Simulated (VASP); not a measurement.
# InAs (F-43m) in VASP: notebook

Runs on InAs. Level: PBEsol. Tasks: relaxation of cell and atoms.

Everything below comes from runs of VASP 6.6.1. Logs are shortened: lines on timing, memory, paths and dates and some standing lists are left out, and cuts for length are marked.

## Step 1: The crystal as given

It takes space group F-43m (No. 216, cubic). The conventional cell has a = 6.036 Å, b = 6.036 Å, c = 6.036 Å, α = 90.00°, β = 90.00°, γ = 90.00°. In (site symmetry -43m) has 4 As at 2.61 Å as nearest neighbours. As (site symmetry -43m) has 4 In at 2.61 Å as nearest neighbours.

The cell was built by a generator and needn't be a form met in nature.

## Step 2: Relaxation of cell and atoms, PBEsol

Contents of INCAR:

```
PREC = Accurate
ENCUT = 600
EDIFF = 1E-6
ISMEAR = 0
SIGMA = 0.03
LREAL = F
LASPH = T
NELM = 80
ALGO = Normal
ISIF = 3
LWAVE = F
LCHARG = F
GGA = PS
IBRION = 2
NSW = 90
EDIFFG = -0.01
KPAR = 2
```

Contents of KPOINTS:

```
Automatic mesh
0
Gamma
  10 10 10
```

Contents of POSCAR:

```
InAs
1.0
    0.0000000000      3.0180000000      3.0180000000
    3.0180000000      0.0000000000      3.0180000000
    3.0180000000      3.0180000000      0.0000000000
In As
1 1
Direct
    0.0000000000      0.0000000000      0.0000000000
    0.2500000000      0.2500000000      0.2500000000
```

Potentials or basis: VASP PAW PBE potentials, release 64 (In_d, As).

On the command line:

```console
$ cat potpaw_PBE.64/In_d/POTCAR potpaw_PBE.64/As/POTCAR > POTCAR
$ mpirun -np 2 vasp_std > vasp.out
```

OUTCAR:

```text
PREC = Accurate
   ENCUT = 600
   EDIFF = 1E-6
   ISMEAR = 0
   LREAL = F
   LASPH = T
   NELM = 80
   ISIF = 3
   GGA = PS
   IBRION = 2
   NSW = 90
   EDIFFG = -0.01

 ion  position               nearest neighbor table
   1  0.000  0.000  0.000-   2 2.61   2 2.61   2 2.61   2 2.61
   2  0.250  0.250  0.250-   1 2.61   1 2.61   1 2.61   1 2.61

  LATTYP: Found a face centered cubic cell.
 ALAT       =     6.0360000000

  Lattice vectors:

 A1 = (   0.0000000000,   3.0180000000,   3.0180000000)
 A2 = (   3.0180000000,   0.0000000000,   3.0180000000)
 A3 = (   3.0180000000,   3.0180000000,   0.0000000000)

Analysis of symmetry for initial positions (statically):
=====================================================================
 Subroutine PRICEL returns:
 Original cell was already a primitive cell.

 Routine SETGRP: Setting up the symmetry group for a
 face centered cubic supercell.

 Subroutine GETGRP returns: Found 24 space group operations
 (whereof 24 operations were pure point group operations)
 out of a pool of 48 trial point group operations.

The static configuration has the point symmetry T_d .

Analysis of symmetry for dynamics (positions and initial velocities):
=====================================================================
 Subroutine PRICEL returns:
 Original cell was already a primitive cell.

 Routine SETGRP: Setting up the symmetry group for a
 face centered cubic supercell.

 Subroutine GETGRP returns: Found 24 space group operations
 (whereof 24 operations were pure point group operations)
 out of a pool of 48 trial point group operations.

The dynamic configuration has the point symmetry T_d .

 Subroutine INISYM returns: Found 24 space group operations
 (whereof 24 operations are pure point group operations),
 and found     1 'primitive' translations

----------------------------------------------------------------------------------------

                                     Primitive cell

  volume of cell :      54.9778

  direct lattice vectors                    reciprocal lattice vectors
     0.000000000  3.018000000  3.018000000    -0.165672631  0.165672631  0.165672631
     3.018000000  0.000000000  3.018000000     0.165672631 -0.165672631  0.165672631
     3.018000000  3.018000000  0.000000000     0.165672631  0.165672631 -0.165672631

  length of vectors
     4.268096531  4.268096531  4.268096531     0.286953414  0.286953414  0.286953414

  position of ions in fractional coordinates (direct lattice)
     0.000000000  0.000000000  0.000000000
     0.250000000  0.250000000  0.250000000

  ion indices of the primitive-cell ions
   primitive index   ion index
                 1           1
                 2           2

----------------------------------------------------------------------------------------

 KPOINTS: Automatic mesh

Automatic generation of k-mesh.
 Grid dimensions read from file:
 generate k-points for:   10   10   10

 Generating k-lattice:

  Cartesian coordinates                     Fractional coordinates (reciprocal lattice)
    -0.016567263  0.016567263  0.016567263     0.100000000  0.000000000  0.000000000
     0.016567263 -0.016567263  0.016567263     0.000000000  0.100000000  0.000000000
     0.016567263  0.016567263 -0.016567263     0.000000000  0.000000000  0.100000000

  Length of vectors
     0.028695341  0.028695341  0.028695341

  Shift w.r.t. Gamma in fractional coordinates (k-lattice)
     0.000000000  0.000000000  0.000000000

 Subroutine IBZKPT returns following result:
 ===========================================

 Found     47 irreducible k-points:

 Following reciprocal coordinates:
            Coordinates               Weight
  0.000000  0.000000  0.000000      1.000000
  0.100000  0.000000  0.000000      8.000000
  0.200000  0.000000  0.000000      8.000000
  0.300000  0.000000  0.000000      8.000000
  0.400000  0.000000  0.000000      8.000000
  0.500000  0.000000  0.000000      4.000000
[... 16 lines left out ...]
  0.300000  0.300000  0.000000      6.000000
  0.400000  0.300000  0.000000     24.000000
 [... further k-points ...]
   k-points           NKPTS =     47   k-points in BZ     NKDIM =     47   number of bands    NBANDS=     13
   number of dos      NEDOS =    301   number of ions     NIONS =      2
   total plane-waves  NPLWV =  46656
   dimension x,y,z NGX =    36 NGY =   36 NGZ =   36
   dimension x,y,z NGXF=    72 NGYF=   72 NGZF=   72
   ions per type =               1   1
   NGX,Y,Z   is equivalent  to a cutoff of  14.02, 14.02, 14.02 a.u.
   NGXF,Y,Z  is equivalent  to a cutoff of  28.04, 28.04, 28.04 a.u.
 SYSTEM =  unknown system
   PREC   = accura    normal or accurate (medium, high low for compatibility)
   ISTART =      0    job   : 0-new  1-cont  2-samecut
   ICHARG =      2    charge: 1-file 2-atom 10-const
   ISPIN  =      1    spin polarized calculation?
   LNONCOLLINEAR =      F non collinear calculations
   LSORBIT =      F    spin-orbit coupling
   LASPH  =      T    aspherical Exc in radial PAW
   ENCUT  =  600.0 eV  44.10 Ry    6.64 a.u.   8.52  8.52  8.52*2*pi/ulx,y,z
   NELM   =     80;   NELMIN=  2; NELMDL= -5     # of ELM steps
   EDIFF  = 0.1E-05   stopping-criterion for ELM
   LREAL  =      F    real-space projection
   EDIFFG = -.1E-01   stopping-criterion for IOM
   NSW    =     90    number of steps for IOM
   IBRION =      2    ionic relax: 0-MD 1-quasi-New 2-CG
   NFREE  =      1    steps in history (QN), initial steepest desc. (CG)
   ISIF   =      3    stress and relaxation
   ISYM   =      2    0-nonsym 1-usesym 2-fastsym
   POTIM  = 0.5000    time-step for ionic-motion
   TEBEG  =    0.0;   TEEND  =   0.0 temperature during run
   PSTRESS=    0.0 pullay stress
   NELECT =      18.0000    total number of electrons
   NUPDOWN=      -1.0000    fix difference up-down
   EMIN   =  10.00;   EMAX   =-10.00  energy-range for DOS
   EFERMI =   0.00;   METHOD = LEGACY
   ISMEAR =     0;   SIGMA  =   0.03  broadening in eV -4-tet -1-fermi 0-gaus
   EFERMI_NEDOS =   21; number of points for ismear=-14 and -15
   IALGO  =     38    algorithm
   IMIX   =      4    mixing-type and parameters
     AMIX     =   0.40;   BMIX     =  1.00
     AMIX_MAG =   1.60;   BMIX_MAG =  1.00
  volume/ion in A,a.u.               =      27.49       185.50
  Fermi-wavevector in a.u.,A,eV,Ry     =   1.128331  2.132236 17.321990  1.273130
  Thomas-Fermi vector in A             =   2.265020
   LORBIT       =      0    0 simple, 1 ext, 2 COOP (PROOUT), +10 PAW based schemes
   GGA     = PS    functional components
   LHFCALC =     F    Hartree Fock is set to
   AEXX    =    0.0000 exact exchange contribution
   IVDW    =     0    specifies the selected vdW correction
   LEPSILON=     F    determine dielectric tensor
   LRPA    =     F    only Hartree local field effects (RPA)
 conjugate gradient relaxation of ions
 non-spin polarized calculation
 Gauss-broadening in eV      SIGMA  =   0.03
  energy-cutoff  :      600.00
  volume of cell :       54.98
 maximum number of plane-waves:      1854
 NGX is ok and might be reduce to    36
   NGX = 17   NGY = 17   NGZ = 17

--------------------------------------- Ionic step        1  -------------------------------------------

 number of electron      18.0000003 magnetization

 Free energy of the ion-electron system (eV)
  ---------------------------------------------------
  ext. energy  EPLUGINS =         0.00000000
  ---------------------------------------------------
  free energy    TOTEN  =        -8.48258744 eV

  energy without entropy =       -8.48254116  energy(sigma->0) =       -8.48256430

 E-fermi :   4.4372     XC(G=0):  -9.3082

 val. band max:        4.4280757956   @ k =   0.0000   0.0000   0.0000
 cond. band min:       5.3138913391   @ k =   0.5000   0.0000   0.0000
 fundamental gap:      0.8858155435
 Fermi energy:         4.4372128700

 k-point     1 :       0.0000    0.0000    0.0000
  band No.  band energies     occupation
      1      -9.9157      2.00000
      2      -9.9157      2.00000
      3      -9.9157      2.00000
      4      -9.7854      2.00000
      5      -9.7854      2.00000
      6      -7.4982      2.00000
      7       4.1730      2.00000
      8       4.4281      1.33333
      9       4.4281      1.33333
     10       4.4281      1.33333
     11       8.2865      0.00000
     12       8.2865      0.00000
     13       8.2865      0.00000

 k-point     2 :       0.1000    0.0000    0.0000
  band No.  band energies     occupation
      1      -9.9299      2.00000
      2      -9.9117      2.00000
      3      -9.9117      2.00000
      4      -9.7855      2.00000
      5      -9.7855      2.00000
      6      -7.3919      2.00000
      7       2.8805      2.00000
      8       4.2966      2.00000
      9       4.2966      2.00000
     10       5.3430      0.00000
     11       8.3433      0.00000
[... 412 lines left out ...]
 POSITION                                       TOTAL-FORCE (eV/Angst)
 -----------------------------------------------------------------------------------
      0.00000      3.05838      3.05838         0.000000     -0.000000     -0.000000
      1.52919      1.52919      1.52919        -0.000000      0.000000      0.000000
 -----------------------------------------------------------------------------------
    total drift:                               -0.000000     -0.000000     -0.000000

  FREE ENERGIE OF THE ION-ELECTRON SYSTEM (eV)
  ---------------------------------------------------
  free  energy   TOTEN  =        -8.4884693400 eV

  energy  without entropy=       -8.4884230613  energy(sigma->0) =       -8.48844620

--------------------------------------- Ionic step        3  -------------------------------------------

 number of electron      18.0000003 magnetization

 Free energy of the ion-electron system (eV)
  ---------------------------------------------------
  ext. energy  EPLUGINS =         0.00000000
  ---------------------------------------------------
  free energy    TOTEN  =        -8.49004261 eV

  energy without entropy =       -8.48999633  energy(sigma->0) =       -8.49001947

 E-fermi :   4.1651     XC(G=0):  -9.1897

 val. band max:        4.1559976108   @ k =   0.0000   0.0000   0.0000
 cond. band min:       4.9842054559   @ k =   0.5000   0.0000   0.0000
 fundamental gap:      0.8282078451
 Fermi energy:         4.1651346834

 k-point     1 :       0.0000    0.0000    0.0000
  band No.  band energies     occupation
      1     -10.1329      2.00000
      2     -10.1329      2.00000
      3     -10.1329      2.00000
      4     -10.0138      2.00000
      5     -10.0138      2.00000
      6      -7.5955      2.00000
      7       3.7638      2.00000
      8       4.1560      1.33333
      9       4.1560      1.33333
     10       4.1560      1.33333
     11       8.0026      0.00000
     12       8.0026      0.00000
     13       8.0026      0.00000

 k-point     2 :       0.1000    0.0000    0.0000
  band No.  band energies     occupation
      1     -10.1454      2.00000
      2     -10.1293      2.00000
      3     -10.1293      2.00000
      4     -10.0139      2.00000
      5     -10.0139      2.00000
      6      -7.4945      2.00000
      7       2.5749      2.00000
      8       4.0306      2.00000
      9       4.0306      2.00000
     10       4.9895      0.00000
     11       8.0461      0.00000
[... 376 lines left out ...]
 POSITION                                       TOTAL-FORCE (eV/Angst)
 -----------------------------------------------------------------------------------
      0.00000      0.00000      0.00000        -0.000000     -0.000000     -0.000000
      1.52273      1.52273      1.52273         0.000000      0.000000      0.000000
 -----------------------------------------------------------------------------------
    total drift:                               -0.000000     -0.000000     -0.000000

  FREE ENERGIE OF THE ION-ELECTRON SYSTEM (eV)
  ---------------------------------------------------
  free  energy   TOTEN  =        -8.4900426072 eV

  energy  without entropy=       -8.4899963285  energy(sigma->0) =       -8.49001947

 reached required accuracy - stopping structural energy minimisation
```

Wall time 45 s (2 MPI ranks of Intel Xeon Platinum 8259CL at 2.50GHz (Skylake/Cascade Lake), shared host); peak memory 0.24 GiB.

Results:

* Free energy: -8.4900 eV
* Relaxed volume: 28.25 Å³/atom
* Relaxed cell: a = 4.307 Å, b = 4.307 Å, c = 4.307 Å, α = 60.00°, β = 60.00°, γ = 60.00°
* Space group after relaxing (to 0.05 Å): F-43m (No. 216)
* Energy gained by relaxing: 3.7 meV/atom
* Ionic steps: 3
* Pressure after relaxing: 0.0 GPa
* Band gap on the k mesh: none (metal or under the smearing width)

Step by step:
| step | energy change (eV) | largest force (eV/Å) | pressure (GPa) | volume (Å³) |
| --- | --- | --- | --- | --- |
| 1 | 0.0000 | 0.0000 | 1.62 | 54.98 |
| 2 | -0.0059 | 0.0000 | -0.70 | 57.21 |
| 3 | -0.0075 | 0.0000 | 0.01 | 56.49 |

Final structure:
```
In As
1.0
     0.00000    3.04545    3.04545
     3.04545    0.00000    3.04545
     3.04545    3.04545    0.00000
In As
1 1
Cartesian
  0.0000 0.0000 0.0000
  1.5227 1.5227 1.5227
```

Caveat: the PAW data sets were made with another functional, which shifts forces and pressure a little; this crystal is a semiconductor, whose small gap the functional closes, so the metal is an error of the method.

(Continued in part 2 of 2.)
